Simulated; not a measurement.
## AlB2Sb3: competing structures

The calculation used DFT PBE, scalar-relativistic, plane waves, PAW. All cells share a 420 eV cutoff and Γ-centred k meshes spaced at most about 0.3 Å⁻¹ (about 0.25 or finer for metals, 2π included). No spin polarisation.

Formation energies are uncorrected and refer to the elements' standard structures at the same level.

Temperature and zero-point effects are left out. Larger cells and other orderings weren't all tried, so the list isn't exhaustive. Spin–orbit coupling, which can matter for Sb, is left out. Kohn–Sham gaps at this level usually fall short of measured ones. The missing spin–orbit coupling can work the other way here.

Invented guesses were relaxed alike, and ends that match in structure were merged. ΔE counts from the first row. Coordination counts Sb atoms around Al and B (those within 1.25 times the shortest such distance or 1.15 times the sum of covalent radii). The ends were matched against large subsets of the Crystallography Open Database and the Materials Project, so a missing match doesn't prove that a structure is unreported.

| # | reached from | type and space group | atoms | Å³/atom | coordination | ΔE (meV/atom) | gap on mesh (eV) | in databases |
| --- | --- | --- | --- | --- | --- | --- | --- | --- |
| 1 | a cell proposed by chemical analogy | Cmc2_1 (No. 36) | 12 | 21.7 | Al 4, B 4 | 0 | 0.60 | no match |
| 2 | a cell proposed by chemical analogy | Cc (No. 9) | 12 | 21.8 | Al 4, B 4 | 21 | 0.51 | no match |
| 3 | a cell proposed by chemical analogy | Imm2 (No. 44) | 6 | 21.9 | Al 4, B 4 | 24 | 0.26 | no match |
| 4 | Al and B ordered on zinc blende sites | I-4m2 (No. 119) | 6 | 21.9 | Al 4, B 4 | 51 | 0.25 | no match |
| 5 | Al and B ordered on zinc blende sites | P3m1 (No. 156) | 6 | 22.0 | Al 4, B 4 | 76 | 0.00 | no match |

The lowest: Space group Cmc2_1 (No. 36), orthorhombic, a = 11.839 Å, b = 6.828 Å, c = 6.454 Å. Al has 4 Sb at 2.66–2.67 Å; around B lie 4 Sb at 2.30–2.33 Å; Sb on a site of symmetry 1 is surrounded by 3 B at 2.30–2.33 Å and 1 Al at 2.67 Å; Sb on a site of symmetry m is surrounded by 2 B at 2.31 Å and 2 Al at 2.66–2.67 Å. Its energy over the elements is +0.282 eV/atom. A positive value: parting into the elements would lower its energy. An observed structure of this formula, if there is one, may be missing.

```yaml
crystal:
  lattice:
    - [5.91950, -3.41396, 0.00000]
    - [5.91950, 3.41396, 0.00000]
    - [0.00000, 0.00000, 6.45374]
  atoms:
    - { symbol: Al, position: [0.16600, 0.83400, 0.00046] }
    - { symbol: Al, position: [0.83400, 0.16600, 0.50046] }
    - { symbol: B, position: [0.82691, 0.51868, 0.00083] }
    - { symbol: B, position: [0.48132, 0.17309, 0.00083] }
    - { symbol: B, position: [0.17309, 0.48132, 0.50083] }
    - { symbol: B, position: [0.51868, 0.82691, 0.50083] }
    - { symbol: Sb, position: [0.15899, 0.46969, 0.14030] }
    - { symbol: Sb, position: [0.53031, 0.84101, 0.14030] }
    - { symbol: Sb, position: [0.78483, 0.21517, 0.09227] }
    - { symbol: Sb, position: [0.84101, 0.53031, 0.64030] }
    - { symbol: Sb, position: [0.46969, 0.15899, 0.64030] }
    - { symbol: Sb, position: [0.21517, 0.78483, 0.59227] }
```

The second: Space group Cc (No. 9), monoclinic, a = 6.851 Å, b = 11.923 Å, c = 6.777 Å, β = 108.7°. Al is surrounded by 4 Sb at 2.61–2.65 Å; around B on its first site lie 4 Sb at 2.29–2.33 Å; B on its second site has 4 Sb at 2.30–2.38 Å; around Sb on its first site lie 3 B at 2.31–2.33 Å and 1 Al at 2.64 Å; 2 more sites not described. Counting Sb atoms around Al and B, the first and the second both have Al 4, B 4. Cells relaxed within their symmetry can be saddle points. Some candidate types were left out of the draw beforehand, so a known form may be missing.
